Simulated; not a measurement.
Level of theory: DFT PBE, scalar-relativistic, plane waves, PAW. Cutoff 420 eV, Γ-centred meshes of about 0.25 Å⁻¹ or finer for metals and 0.3 Å⁻¹ for insulators (2π included), Gaussian smearing. No spin polarisation.

All energies are static (0 K, no zero-point motion).

Two relaxed structures of Si6C:

1.

Space group R-3m:H (No. 166). a = 3.660 Å, b = 3.660 Å, c = 63.485 Å, α = 90.00°, β = 90.00°, γ = 120.00°
```
atom  site  symmetry       x       y       z
  Si    6c        3m  0.0000  0.0000  0.7240
  Si    6c        3m  0.3333  0.6667  0.7893
  Si    6c        3m  0.3333  0.6667  0.8264
  Si    6c        3m  0.6667  0.3333  0.7383
  Si    6c        3m  0.6667  0.3333  0.7753
  Si    6c        3m  0.3333  0.6667  0.6852
   C    6c        3m  0.0000  0.0000  0.6937
```

2.

Space group I4_1/amd:1 (No. 141). a = 3.635 Å, b = 3.635 Å, c = 36.457 Å, α = 90.00°, β = 90.00°, γ = 90.00°
| atom | site | symmetry | x | y | z |
| --- | --- | --- | --- | --- | --- |
| Si | 8e | 2mm. | 0.0000 | 0.5000 | 0.3946 |
| Si | 8e | 2mm. | 0.0000 | 0.0000 | 0.4335 |
| Si | 8e | 2mm. | 0.5000 | 0.0000 | 0.4729 |
| C | 4a | -4m2 | 0.0000 | 0.0000 | 0.0000 |

Question: Which would you expect to be lower, and how large is the difference?

Answer: Cell 2 is lower, by 32 meV/atom. Cell 1 has Si and C ordered on diamond sites, space group R-3m (No. 166), 17.5 Å³/atom and no gap on its mesh; cell 2 has Si and C ordered on diamond sites, space group I4_1/amd (No. 141), 17.2 Å³/atom and no gap. Counting Si atoms around C (those within 1.25 times the shortest such distance or 1.15 times the sum of covalent radii, 1.27 where that leaves under three; a plus sign parts nearer from farther groups), cell 1 has C 1+3 and cell 2 has C 4. Cell 1 and cell 2 both hold Si–Si nets. Even the lower one lies +0.23 eV/atom against the reference forms of the elements (uncorrected), so neither is stable at this level. Both come from trial cells of a structure search, whose lowest cell (R-3, 16.9 Å³/atom) lies 31 meV/atom below the lower of the two.

The zero gap of R-3m, I4_1/amd may come from the functional, which often closes small gaps, or the cell may be a true semimetal. Trial moments fell under 0.15 μB along the way in R-3m and I4_1/amd; another start might hold them. Cells relaxed within their symmetry can be saddle points. Some candidate types were left out of the draw beforehand, so a known form may be missing.

Wall times with 14 atoms in the input, where recorded: PBE single point (4 runs), 44 to 51 s each; PBE cell relaxation (3 runs), 30 s to 9.4 min each. They ran on one thread of Intel Xeon 6975P-C (Granite Rapids). Launch command: `dft run input.yaml --threads 1 --pin off --max-ram 2560MiB --backend cpu --events-out ev --progress --plain --runs-dir out`. The times give a sense of scale, and aren't a controlled comparison. The hosts were shared, and the program was a development build.
